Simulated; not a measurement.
Level of theory: DFT PBE, scalar-relativistic, plane waves, PAW. Cutoff 420 eV, Γ-centred meshes of about 0.25 Å⁻¹ or finer for metals and 0.3 Å⁻¹ for insulators (2π included), Gaussian smearing. No spin polarisation.

These are static total energies at zero pressure.

Compare these two cells of Tl3B2As3, each relaxed at this level.

1.

```xyz
8
Lattice="6.5648 0.0000 0.0000 -3.2824 5.6853 0.0000 0.0000 0.0000 5.9045" Properties=species:S:1:pos:R:3 pbc="T T T"
Tl    0.0000    3.7902    4.2042
Tl    3.2824    1.8951    4.2042
Tl    0.0000    0.0000    1.3551
B     0.0000    3.7902    0.8102
B     3.2824    1.8951    0.8102
As    3.2824    0.0000    1.6644
As   -1.6412    2.8426    1.6644
As    1.6412    2.8426    1.6644
```

2.

```xyz
8
Lattice="4.1887 2.4183 3.8196 -4.1887 2.4183 3.8196 0.0000 -4.8366 3.8196" Properties=species:S:1:pos:R:3 pbc="T T T"
Tl   -1.3567   -2.3499    5.7294
Tl    2.7134    0.0000    5.7294
Tl   -1.3567    2.3499    5.7294
B     0.0000    0.0000   10.5962
B     0.0000    0.0000    0.8626
As    0.9622   -3.1701    3.8196
As    2.2643    2.4183    3.8196
As   -3.2265    0.7518    3.8196
```

**Question.** Which would you expect to be lower, and how large is the difference?

**Answer.** Cell 1 is lower, by 20 meV/atom. Cell 1 has space group P6mm (No. 183), 27.5 Å³/atom and no gap on its mesh; cell 2 has space group R32 (No. 155), 29.0 Å³/atom and no gap. The shortest distance is 2.08 Å (B–As) in cell 1 and 1.73 Å (B–B) in cell 2. Cell 2 holds B–B pairs (shortest 1.73 Å); in cell 1 the shortest B–B distance is 3.79 Å. The denser one is the lower, and pressure would at first widen the difference. Even the lower one lies +0.48 eV/atom against the reference forms of the elements (uncorrected), so neither is stable at this level. In cell 1, Tl on a site of symmetry 3m has 1 B at 2.51 Å, 3 As at 3.17 Å, 1 B at 3.39 Å, 3 Tl at 3.79 Å and 3 As at 3.86 Å; B has 3 As at 2.08 Å, 1 Tl at 2.51 Å, 1 Tl at 3.39 Å, 3 B at 3.79 Å and 3 Tl at 3.83 Å; around As lie 2 B at 2.08 Å, 4 Tl at 3.17–3.30 Å and 4 As at 3.28 Å; 1 more site not described. In cell 2, Tl is surrounded by 2 B at 3.02 Å and 4 As at 3.11–3.19 Å; B is surrounded by 1 B at 1.73 Å, 3 As at 2.11 Å and 3 Tl at 3.02 Å; As is surrounded by 2 B at 2.11 Å and 4 Tl at 3.11–3.19 Å. Both come from trial cells of a structure search, whose lowest cell (P31m, 24.9 Å³/atom) lies 213 meV/atom below the lower of the two.

The k mesh leaves some 4 meV/atom of noise in the energy of each metallic cell. These runs have no spin–orbit coupling, which can matter for Tl. The zero gap of P6mm may come from the functional, which often closes small gaps, or the cell may be a true semimetal. A magnetic state wasn't ruled out in cells without spin, among them P6mm. With atoms moved at random, cell 1 (by 213 meV/atom) fell into a lower structure. Cell 2 had no clear such test and can be a saddle point. Some types were kept out of the candidates beforehand, so the set may lack a known form.

Wall-clock times, where recorded: PBE cell relaxation (3 runs, 8 atoms), 4.1 to 5.3 min each on one thread; PBE phonon run, 5.7 min on 3 threads. They ran on Intel Xeon Platinum 8259CL (Skylake/Cascade Lake). Launch command of the longest: `dft run input.yaml --threads 3 --pin off --max-ram 7680MiB --backend cpu --events-out ev --progress --plain --runs-dir out`. This isn't a like-for-like benchmark. The hosts were shared, so the times are rough. The program was a development build.
